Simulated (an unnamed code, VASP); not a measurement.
# NaGa (linear Na-Ga chain) in two plane-wave programs, part 2 of 2

One calculation is typed for both programs; each brings its own data sets. How far apart do they land? The structure shown is the end of the unnamed-code relaxation below.

VASP 6.6.1 and the unnamed code.

So far: The starting structure; the unnamed code: relaxation, PBE; VASP: single point, PBE.

## Step 3: VASP: single point, PBE (continued)

Level of this step: PBE, zero-moment start; plane waves and PAW (Na_pv, Ga_d) (VASP).

Numbers of over 12 decimals in the logs are rounded to 6 here.

Parts of OUTCAR (step 3):

```text
ion  position               nearest neighbor table
   1  0.500  0.500  0.000-
   2  0.500  0.500  0.500-

  LATTYP: Found a simple tetragonal cell.
 ALAT       =     7.5000000000
 C/A-ratio  =     0.8459811153

 Subroutine GETGRP returns: Found 16 space group operations
 (whereof 16 operations were pure point group operations)

The static configuration has the point symmetry D_4h.

 Found      8 irreducible k-points:

   k-points           NKPTS =      8   k-points in BZ     NKDIM =      8   number of bands    NBANDS=     17

   dimension x,y,z NGX =    56 NGY =   56 NGZ =   48
   dimension x,y,z NGXF=   112 NGYF=  112 NGZF=   96

   ENCUT  =  500.0 eV  36.75 Ry    6.06 a.u.  13.67 13.67 11.57*2*pi/ulx,y,z

   NELECT =      20.0000    total number of electrons

 k-points in reciprocal lattice and weights: Automatic mesh
   0.00000000  0.00000000  0.00000000       0.067
   0.00000000  0.00000000  0.06666667       0.133
   0.00000000  0.00000000  0.13333333       0.133
   0.00000000  0.00000000  0.20000000       0.133
   0.00000000  0.00000000  0.26666667       0.133
   0.00000000  0.00000000  0.33333333       0.133
   0.00000000  0.00000000  0.40000000       0.133
   0.00000000  0.00000000  0.46666667       0.133

 average (electrostatic) potential at core
       1 -52.4943       2 -73.3272

 E-fermi :  -1.7028

 spin component 1
 k-point     1 :       0.0000    0.0000    0.0000
  band No.  band energies     occupation
    ...
      6     -17.6157      1.00000
      7     -17.6157      1.00000
      8     -17.5401      1.00000
      9      -7.7733      1.00000
     10      -1.7140      0.55596
     11      -1.5642      0.05891
     12      -1.5642      0.05891
     13      -0.9990      0.00000
     14       1.0549      0.00000
     15       1.3137      0.00000
    ...

 k-point     2 :       0.0000    0.0000    0.0667
  band No.  band energies     occupation
    ...
      6     -17.6157      1.00000
      7     -17.6157      1.00000
      8     -17.5401      1.00000
      9      -7.7706      1.00000
     10      -1.8208      0.91385
     11      -1.5574      0.05177
     12      -1.5574      0.05177
     13      -0.8849      0.00000
     14       1.0976      0.00000
     15       1.3302      0.00000
    ...

 k-point     3 :       0.0000    0.0000    0.1333
  band No.  band energies     occupation
    ...
      6     -17.6157      1.00000
      7     -17.6157      1.00000
      8     -17.5400      1.00000
      9      -7.7628      1.00000
     10      -2.0333      0.99866
     11      -1.5376      0.03550
     12      -1.5376      0.03550
     13      -0.6511      0.00000
     14       1.2215      0.00000
     15       1.3799      0.00000
    ...

 k-point     4 :       0.0000    0.0000    0.2000
  band No.  band energies     occupation
    ...
      6     -17.6157      1.00000
      7     -17.6157      1.00000
      8     -17.5398      1.00000
      9      -7.7512      1.00000
     10      -2.2540      0.99998
     11      -1.5074      0.01970
     12      -1.5074      0.01970
     13      -0.3936      0.00000
     14       1.4028      0.00000
     15       1.4626      0.00000
    ...

 k-point     5 :       0.0000    0.0000    0.2667
  band No.  band energies     occupation
    ...
      6     -17.6157      1.00000
      7     -17.6157      1.00000
      8     -17.5397      1.00000
      9      -7.7377      1.00000
     10      -2.4496      1.00000
     11      -1.4707      0.00956
     12      -1.4707      0.00956
     13      -0.1388      0.00000
     14       1.5243      0.00000
     15       1.5243      0.00000
    ...

 k-point     6 :       0.0000    0.0000    0.3333
  band No.  band energies     occupation
    ...
      6     -17.6156      1.00000
      7     -17.6156      1.00000
      8     -17.5395      1.00000
      9      -7.7245      1.00000
     10      -2.6056      1.00000
     11      -1.4335      0.00456
     12      -1.4335      0.00456
     13       0.1114      0.00000
     14       1.3406      0.00000
     15       1.3406      0.00000
    ...

  Total       -0.3906775     -0.3906775      0.0224079     -0.0000000      0.0000000      0.0000000
  in kB       -1.7538182     -1.7538182      0.1005929     -0.0000000      0.0000000      0.0000000
  external PRESSURE =      -1.1356811 kB  Pullay stress =       0.0000000 kB

  energy-cutoff  :      500.00
  volume of cell :      356.90
      direct lattice vectors                 reciprocal lattice vectors
     7.500000000  0.000000000  0.000000000     0.133333333  0.000000000  0.000000000
     0.000000000  7.500000000  0.000000000     0.000000000  0.133333333  0.000000000
     0.000000000  0.000000000  6.344858365     0.000000000  0.000000000  0.157607931

 POSITION                                       TOTAL-FORCE (eV/Angst)
 -----------------------------------------------------------------------------------
      3.75000      3.75000      0.00000         0.000000      0.000000      0.000000
      3.75000      3.75000      3.17243         0.000000      0.000000      0.000000
 -----------------------------------------------------------------------------------
    total drift:                                0.000000      0.000000      0.000000

  FREE ENERGIE OF THE ION-ELECTRON SYSTEM (eV)
  ---------------------------------------------------
  free  energy   TOTEN  =        -1.9985155586 eV

  energy  without entropy=       -1.9717766916  energy(sigma->0) =       -1.98514613

 total charge
# of ion       s       p       d       tot
------------------------------------------
    1        0.104   5.960   0.000   6.064
    2        1.143   0.359   9.911  11.413
--------------------------------------------------
tot          1.247   6.319   9.911  17.477

 magnetization (x)
# of ion       s       p       d       tot
------------------------------------------
    1        0.000  -0.000   0.000   0.000
    2        0.000  -0.000   0.000  -0.000
--------------------------------------------------
tot          0.000  -0.000   0.000  -0.000

[... 5 further parts left out ...]
```

## Step 4: Side by side

Known differences besides the potentials themselves: the data sets hold 22 valence electrons in the unnamed code (on its default PAW (the set named soft_2) files) and 20 in VASP; the cutoff is 420 eV in the unnamed code and 500 eV in VASP; the unnamed code's pressure holds a Pulay correction, VASP's none. Total energies have different zeros and are not compared.

Both answers:

```
      quantity  unnamed  VASP  difference
pressure (GPa)   -0.11  -0.11        0.00
```

## Step 5: Results

```
difference in pressure (single point, PBE) : 2.9e-4 GPa
```

What this shows: The difference in pressure is 2.9e-4 GPa (single point, PBE), within the 1 GPa picked in this series as the mark of a large difference. The data sets hold unlike numbers of valence electrons (22 in the unnamed code and 20 in VASP), so part of the differences may come from the potentials. Such differences can come from data sets, numerical settings and the points named under the comparisons, not from the functional's error against experiment.

Measured cost of the runs behind these results (PBE, spin-polarised, NaGa, 2 atoms, k-mesh 1×1×15), on shared hosts:

| program | run | cutoff | hardware | wall time |
| --- | --- | --- | --- | --- |
| VASP | SCF | 500 eV | 1 MPI rank of Intel Xeon Platinum 8259CL at 2.50GHz (Skylake/Cascade Lake) | not given |
| unnamed code | cell relaxation | 420 eV | 4 threads of Arm Neoverse V2 | 20 s |

[Lines on the potential files, build, host, timing and source positions are cut from VASP's logs without a mark.]

[Logs are printed without paths, hosts, clocks, repeated set-up lines and the standing remarks that a program may print on its own settings, such as how far it seeks lower states.]

[Hosts, paths, dates, database ids (printed as entryN), source tags and the programs' standing remarks are cut or masked in the printed files.]

[VASP runs that did not converge can be left out without a line of their own.]
